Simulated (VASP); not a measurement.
# AlO (Pm-3m) in VASP: reference runs, part 2 of 2

VASP 6.6.1. Earlier steps stand in the parts before.

## (5) Equation of state, PBE, 10.19 Å³/atom (volume scaled by 0.96)

Input file INCAR:

```
SYSTEM = AlO
PREC     = Accurate       ! precision mode
ENCUT    = 520            ! plane-wave cutoff, eV
EDIFF    = 1E-7           ! SCF threshold, eV
ISMEAR   = -1             ! smearing method
SIGMA    = 0.05           ! smearing width, eV
LREAL    = .False.        ! projectors in reciprocal space
LASPH    = .True.         ! aspherical terms in the spheres
NELM     = 80             ! most SCF steps
ALGO     = Normal         ! electronic algorithm
ISIF     = 2              ! what is computed and relaxed
LWAVE    = .False.        ! write WAVECAR
LCHARG   = .False.        ! write CHGCAR
GGA      = PE             ! functional
NBANDS   = 12             ! bands
```

Input file KPOINTS:

```
regular mesh
0
Gamma
  10 10 10
  0 0 0
```

Input file POSCAR:

```
AlO
1.0
    2.7317639256      0.0000000000      0.0000000000
    0.0000000000      2.7317639256      0.0000000000
    0.0000000000      0.0000000000      2.7317639256
Al O
1 1
Direct
    0.5000000000      0.5000000000      0.5000000000
    0.0000000000      0.0000000000      0.0000000000
```

Command:

```bash
> cat potpaw_PBE.64/Al/POTCAR potpaw_PBE.64/O/POTCAR > POTCAR
> mpirun -np 1 vasp_std > vasp.out
```

Wall time 4.9 s (1 thread of Intel Xeon 6975P-C (Granite Rapids), shared host); peak memory 0.12 GiB.

Results (log left out):

* Free energy: -10.0323 eV
* Pressure: 5.6 GPa
* Band gap on the k mesh: none (metal or under the smearing width)

Caveat: an odd number of electrons without spin polarisation forces a metal; a magnetic or distorted state may lie lower.

## (6) Equation of state, PBE, 10.41 Å³/atom (volume scaled by 0.98)

Input file INCAR:

```
SYSTEM = AlO
PREC     = Accurate       ! precision mode
ENCUT    = 520            ! plane-wave cutoff, eV
EDIFF    = 1E-7           ! SCF threshold, eV
ISMEAR   = -1             ! smearing method
SIGMA    = 0.05           ! smearing width, eV
LREAL    = .FALSE.        ! projectors in reciprocal space
LASPH    = .TRUE.         ! aspherical terms in the spheres
NELM     = 80             ! most SCF steps
ALGO     = Normal         ! electronic algorithm
ISIF     = 2              ! what is computed and relaxed
LWAVE    = .FALSE.        ! write WAVECAR
LCHARG   = .FALSE.        ! write CHGCAR
GGA      = PE             ! functional
NBANDS   = 12             ! bands
```

Input file KPOINTS:

```
Automatic mesh
0
G
  10 10 10
  0 0 0
```

Input file POSCAR:

```
AlO
1.0
    2.7506042722      0.0000000000      0.0000000000
    0.0000000000      2.7506042722      0.0000000000
    0.0000000000      0.0000000000      2.7506042722
Al O
1 1
Direct
    0.5000000000      0.5000000000      0.5000000000
    0.0000000000      0.0000000000      0.0000000000
```

Potentials or basis: VASP PAW PBE potentials, release 64 (Al, O).

Command:

```bash
> cat potpaw_PBE.64/Al/POTCAR potpaw_PBE.64/O/POTCAR > POTCAR
> mpirun -np 1 vasp_std > vasp.out
```

Run time: 4.5 s. Hardware: 1 thread of Intel Xeon 6975P-C (Granite Rapids), shared host; peak memory 0.12 GiB.

It converged, with:

```
Free energy            : -10.0436 eV
Pressure               : 2.6 GPa
Band gap on the k mesh : none (metal or under the smearing width)
```

Caveat: an odd number of electrons without spin polarisation forces a metal; a magnetic or distorted state may lie lower.

## (7) Equation of state, PBE, 10.83 Å³/atom (volume scaled by 1.02)

Input file INCAR:

```
SYSTEM = AlO
PREC = Accurate
ENCUT = 520
EDIFF = 1E-7
ISMEAR = -1
SIGMA = 0.05
LREAL = .False.
LASPH = .True.
NELM = 100
ALGO = Normal
ISIF = 2
LWAVE = .False.
LCHARG = .False.
GGA = PE
NBANDS = 12
```

Input file KPOINTS:

```
Automatic mesh
0
Gamma
  10 10 10
  0 0 0
```

Input file POSCAR:

```
AlO
1.0
    2.7875295411      0.0000000000      0.0000000000
    0.0000000000      2.7875295411      0.0000000000
    0.0000000000      0.0000000000      2.7875295411
Al O
1 1
Direct
    0.5000000000      0.5000000000      0.5000000000
    0.0000000000      0.0000000000      0.0000000000
```

Command:

```bash
> cat potpaw_PBE.64/Al/POTCAR potpaw_PBE.64/O/POTCAR > POTCAR
> mpirun -np 1 vasp_std > vasp.out
```

It took 6 s on 1 thread of Intel Xeon 6975P-C (Granite Rapids), shared host; peak memory 0.13 GiB.

It converged, with:

* Free energy: -10.0440 eV
* Pressure: -2.6 GPa
* Band gap on the k mesh: none (metal or under the smearing width)

Caveat: an odd number of electrons without spin polarisation forces a metal; a magnetic or distorted state may lie lower.

## (8) Equation of state, PBE, 11.04 Å³/atom (volume scaled by 1.04)

Input file INCAR:

```
SYSTEM = AlO
PREC = Accurate
ENCUT = 520
EDIFF = 1E-7
ISMEAR = -1
SIGMA = 0.05
LREAL = .FALSE.
LASPH = .TRUE.
NELM = 80
ALGO = Normal
ISIF = 2
LWAVE = .FALSE.
LCHARG = .FALSE.
GGA = PE
NBANDS = 12
```

Input file KPOINTS:

```
regular mesh
0
G
  10 10 10
  0 0 0
```

Input file POSCAR:

```
AlO
1.0
    2.8056308895      0.0000000000      0.0000000000
    0.0000000000      2.8056308895      0.0000000000
    0.0000000000      0.0000000000      2.8056308895
Al O
1 1
Direct
    0.5000000000      0.5000000000      0.5000000000
    0.0000000000      0.0000000000      0.0000000000
```

Command:

```bash
> cat potpaw_PBE.64/Al/POTCAR potpaw_PBE.64/O/POTCAR > POTCAR
> mpirun -np 1 vasp_std > vasp.out
```

It took 5.1 s on 1 thread of Intel Xeon 6975P-C (Granite Rapids), shared host; peak memory 0.14 GiB.

It converged, with:

```yaml
Free_energy: -10.0344 eV
Pressure: -4.9 GPa
Band_gap_on_the_k_mesh: none (metal or under the smearing width)
```

Caveat: an odd number of electrons without spin polarisation forces a metal; a magnetic or distorted state may lie lower.

## (9) Equation of state, PBE, 11.25 Å³/atom (volume scaled by 1.06)

Input file INCAR:

```
SYSTEM = AlO
ALGO = Normal
EDIFF = 1E-7
ENCUT = 520
GGA = PE
ISIF = 2
ISMEAR = -1
LASPH = .True.
LCHARG = .False.
LREAL = .False.
LWAVE = .False.
NBANDS = 12
NELM = 100
PREC = Accurate
SIGMA = 0.05
```

Input file KPOINTS:

```
k-points
0
Gamma
  10 10 10
  0 0 0
```

Input file POSCAR:

```
AlO
1.0
    2.8235016317      0.0000000000      0.0000000000
    0.0000000000      2.8235016317      0.0000000000
    0.0000000000      0.0000000000      2.8235016317
Al O
1 1
Direct
    0.5000000000      0.5000000000      0.5000000000
    0.0000000000      0.0000000000      0.0000000000
```

Potentials or basis: VASP PAW PBE potentials, release 64 (Al, O).

Command:

```bash
> cat potpaw_PBE.64/Al/POTCAR potpaw_PBE.64/O/POTCAR > POTCAR
> mpirun -np 1 vasp_std > vasp.out
```

OUTCAR:

```text
SYSTEM = AlO
   EDIFF = 1E-7
   ENCUT = 520
   GGA = PE
   ISIF = 2
   ISMEAR = -1
   LASPH = .True.
   LREAL = .False.
   NELM = 100
   PREC = Accurate

 Found     56 irreducible k-points:

 Following reciprocal coordinates:
            Coordinates               Weight
  0.000000  0.000000  0.000000      1.000000
  0.100000  0.000000  0.000000      6.000000
  0.200000  0.000000  0.000000      6.000000
  0.300000  0.000000  0.000000      6.000000
  0.400000  0.000000  0.000000      6.000000
  0.500000  0.000000  0.000000      3.000000
   k-points           NKPTS =     56   k-points in BZ     NKDIM =     56   number of bands    NBANDS=     12
   number of dos      NEDOS =    301   number of ions     NIONS =      2
   total plane-waves  NPLWV =  13824
   dimension x,y,z NGX =    24 NGY =   24 NGZ =   24
   dimension x,y,z NGXF=    48 NGYF=   48 NGZF=   48
   ions per type =               1   1
   NGX,Y,Z   is equivalent  to a cutoff of  14.13, 14.13, 14.13 a.u.
   NGXF,Y,Z  is equivalent  to a cutoff of  28.26, 28.26, 28.26 a.u.
 SYSTEM =  AlO
   PREC   = accura    normal or accurate (medium, high low for compatibility)
   ISTART =      0    job   : 0-new  1-cont  2-samecut
   ICHARG =      2    charge: 1-file 2-atom 10-const
   ISPIN  =      1    spin polarized calculation?
   LNONCOLLINEAR =      F non collinear calculations
   LSORBIT =      F    spin-orbit coupling
   LASPH  =      T    aspherical Exc in radial PAW
[... 71 lines left out ...]
     12      28.3183      0.00000
[... 61 lines left out ...]
 k-point     6 :       0.5000    0.0000    0.0000
  band No.  band energies     occupation
      1     -11.2469      2.00000
      2      -1.2497      2.00000
      3       4.8458      2.00000
      4       4.8458      2.00000
      5       8.4687      0.09320
      6      10.3419      0.00000
      7      17.0689      0.00000
      8      17.7686      0.00000
      9      17.7686      0.00000
     10      21.4722      0.00000
     11      24.7398      0.00000
     12      24.7398      0.00000

 [... further k-points ...]

------------------------ aborting loop because EDIFF is reached ----------------------------------------

  FORCE on cell =-STRESS in cart. coord.  units (eV):
  Direction    XX          YY          ZZ          XY          YZ          ZX
  --------------------------------------------------------------------------------------
  -------------------------------------------------------------------------------------
  Total       -0.9788415     -0.9788415     -0.9788415     -0.0000000     -0.0000000      0.0000000
  in kB      -69.6720894    -69.6720894    -69.6720894     -0.0000000     -0.0000000      0.0000000
  external PRESSURE =     -69.6720894 kB  Pullay stress =       0.0000000 kB

 VOLUME and BASIS-vectors are now :
 -----------------------------------------------------------------------------
  energy-cutoff  :      520.00
  volume of cell :       22.51
      direct lattice vectors                 reciprocal lattice vectors
     2.823501632  0.000000000  0.000000000     0.354170151  0.000000000  0.000000000
     0.000000000  2.823501632  0.000000000     0.000000000  0.354170151  0.000000000
     0.000000000  0.000000000  2.823501632     0.000000000  0.000000000  0.354170151

 POSITION                                       TOTAL-FORCE (eV/Angst)
 -----------------------------------------------------------------------------------
      1.41175      1.41175      1.41175         0.000000      0.000000      0.000000
      0.00000      0.00000      0.00000         0.000000      0.000000      0.000000
 -----------------------------------------------------------------------------------
    total drift:                                0.000000      0.000000      0.000000

  FREE ENERGIE OF THE ION-ELECTRON SYSTEM (eV)
  ---------------------------------------------------
  free  energy   TOTEN  =       -10.0190408594 eV

  energy  without entropy=      -10.0076562872  energy(sigma->0) =      -10.01334857
```

OSZICAR:

```text
N       E                     dE             d eps       ncg     rms          rms(c)
DAV:   1     0.115650419114E+02    0.11565E+02   -0.38299E+03  1344   0.624E+02
DAV:   2    -0.105583833370E+02   -0.22123E+02   -0.20959E+02  1724   0.113E+02
DAV:   3    -0.112234215778E+02   -0.66504E+00   -0.66220E+00  1600   0.163E+01
DAV:   4    -0.112257321812E+02   -0.23106E-02   -0.23104E-02  1544   0.122E+00
DAV:   5    -0.112257554224E+02   -0.23241E-04   -0.23240E-04  1584   0.122E-01    0.643E+00
DAV:   6    -0.101843778164E+02    0.10414E+01   -0.10139E+01  1380   0.159E+01    0.343E+00
DAV:   7    -0.100402090565E+02    0.14417E+00   -0.77587E-01  1412   0.464E+00    0.108E+00
DAV:   8    -0.100220971991E+02    0.18112E-01   -0.10895E-01  1452   0.250E+00    0.488E-01
DAV:   9    -0.100191339741E+02    0.29632E-02   -0.39291E-03  1444   0.496E-01    0.166E-01
DAV:  10    -0.100190463649E+02    0.87609E-04   -0.32655E-04  1564   0.148E-01    0.198E-02
DAV:  11    -0.100190411708E+02    0.51941E-05   -0.20469E-05  1540   0.311E-02    0.475E-03
DAV:  12    -0.100190408872E+02    0.28357E-06   -0.25031E-07  1540   0.376E-03    0.641E-04
DAV:  13    -0.100190408594E+02    0.27852E-07   -0.35618E-09   820   0.456E-04
   1 F= -.10019041E+02 E0= -.10013349E+02  d E =-.113846E-01
```

Run time: 5 s. Hardware: 1 thread of Intel Xeon 6975P-C (Granite Rapids), shared host; peak memory 0.14 GiB.

What came out:

```
Free energy            : -10.0190 eV
Pressure               : -7.0 GPa
Band gap on the k mesh : none (metal or under the smearing width)
```

Caveat: an odd number of electrons without spin polarisation forces a metal; a magnetic or distorted state may lie lower.

## (10) Equation of state, PBE

Potentials or basis: VASP PAW PBE potentials, release 64 (Al, O).

No new run: the results of the series are fitted here.

What came out:

- Equilibrium volume: 10.62 Å³/atom
- Bulk modulus: 131 GPa
- Pressure derivative of the bulk modulus: 3.7

Energy against volume, from the lowest point:
| volume (Å³/atom) | energy (meV/atom) |
| --- | --- |
| 9.981 | 17.33 |
| 10.193 | 7.51 |
| 10.405 | 1.85 |
| 10.618 | 0.00 |
| 10.830 | 1.65 |
| 11.042 | 6.45 |
| 11.255 | 14.11 |

## (11) Summary

```csv
task,cell,gap on the mesh (eV),pressure (GPa)
single point,as given,none,-0.1
single point,"atoms moved at random, drawn with an rms of 0.05 Å",none,-0.1
equation of state,as given,-,-
```

Alike in all rows: level PBE; potentials or basis VASP PAW PBE potentials, release 64 (Al, O); no spin polarisation; k mesh 10 × 10 × 10; cutoff (eV) 520; smearing fermi-dirac 0.05 eV.

Caveats: an odd number of electrons without spin polarisation forces a metal (some runs); a magnetic or distorted state may lie lower (some runs).

Absolute energies hang on the potentials; compare differences alone.
